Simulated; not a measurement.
Computed with DFT PBE, scalar-relativistic, plane waves, PAW. All cells share a 420 eV cutoff and Γ-centred k meshes spaced about 0.3 Å⁻¹ or finer (0.25 for metals, 2π included). Collinear spin where magnetic atoms keep a moment.

Temperature and zero-point effects are left out.

Compare these two cells of MgVSe3, each relaxed at this level.

A. (ferromagnetic moments up to 1.3 μB)

```yaml
crystal:
  lattice:
    - [1.75998, -6.12410, 0.00000]
    - [1.75998, 6.12410, 0.00000]
    - [0.00000, 0.00000, 9.43472]
  atoms:
    - { symbol: Mg, position: [0.25150, 0.74850, 0.25000] }
    - { symbol: Mg, position: [0.74850, 0.25150, 0.75000] }
    - { symbol: V, position: [0.00000, 0.00000, 0.50000] }
    - { symbol: V, position: [0.00000, 0.00000, 0.00000] }
    - { symbol: Se, position: [0.08371, 0.91629, 0.75000] }
    - { symbol: Se, position: [0.91629, 0.08371, 0.25000] }
    - { symbol: Se, position: [0.63629, 0.36371, 0.06527] }
    - { symbol: Se, position: [0.63629, 0.36371, 0.43473] }
    - { symbol: Se, position: [0.36371, 0.63629, 0.56527] }
    - { symbol: Se, position: [0.36371, 0.63629, 0.93473] }
```

B. (ferromagnetic moments up to 1.2 μB)

```yaml
crystal:
  lattice:
    - [3.26295, 1.88387, 5.90993]
    - [-3.26295, 1.88387, 5.90993]
    - [0.00000, -3.76773, 5.90993]
  atoms:
    - { symbol: Mg, position: [0.34930, 0.34930, 0.34930] }
    - { symbol: Mg, position: [0.65070, 0.65070, 0.65070] }
    - { symbol: V, position: [0.16884, 0.16884, 0.16884] }
    - { symbol: V, position: [0.83116, 0.83116, 0.83116] }
    - { symbol: Se, position: [0.78057, 0.42168, 0.06028] }
    - { symbol: Se, position: [0.42168, 0.06028, 0.78057] }
    - { symbol: Se, position: [0.06028, 0.78057, 0.42168] }
    - { symbol: Se, position: [0.21943, 0.57832, 0.93972] }
    - { symbol: Se, position: [0.57832, 0.93972, 0.21943] }
    - { symbol: Se, position: [0.93972, 0.21943, 0.57832] }
```

Question: Which is lower in energy, and by how much?

Answer: B is lower, by 60 meV/atom. A has space group Cmcm (No. 63), 20.3 Å³/atom and no gap on its mesh; B has Mg and V ordered on corundum sites, space group R-3 (No. 148), 21.8 Å³/atom and no gap. Counting Se atoms around Mg and V (those within 1.25 times the shortest such distance or 1.15 times the sum of covalent radii, 1.27 where that leaves under three; a plus sign parts nearer from farther groups), A has Mg 6+2, V 6 and B has Mg 6, V 6. The lower one is the more open, so pressure narrows the difference. In A, Mg has 2 Se at 2.68 Å, 4 Se at 2.85 Å and 2 Se at 3.28 Å; V has 6 Se at 2.50–2.57 Å; Se on a site of symmetry m2m has 2 V at 2.57 Å and 2 Mg at 2.68 Å; 1 more site not described. In B, around Mg lie 6 Se at 2.67–2.78 Å and 1 V at 3.20 Å; V is surrounded by 6 Se at 2.50–2.55 Å and 1 Mg at 3.20 Å; around Se lie 2 V at 2.50–2.55 Å and 2 Mg at 2.67–2.78 Å. Both come from trial cells of a structure search.

No Hubbard U is applied to the 3d shell of V. Another magnetic order may lie lower. Cells relaxed within their symmetry can be saddle points.

Cost: of two of the runs behind this (PBE cell relaxation; inputs of 10 atoms), the shorter needed 19 min of wall time and the longer 23 min, on one thread of Intel Xeon Platinum 8488C (Sapphire Rapids). Launch command: `dft run input.yaml --threads 1 --pin off --max-ram 2560MiB --backend cpu --events-out ev --progress --plain --runs-dir out`. The hosts were shared with other jobs. The program was a development build.
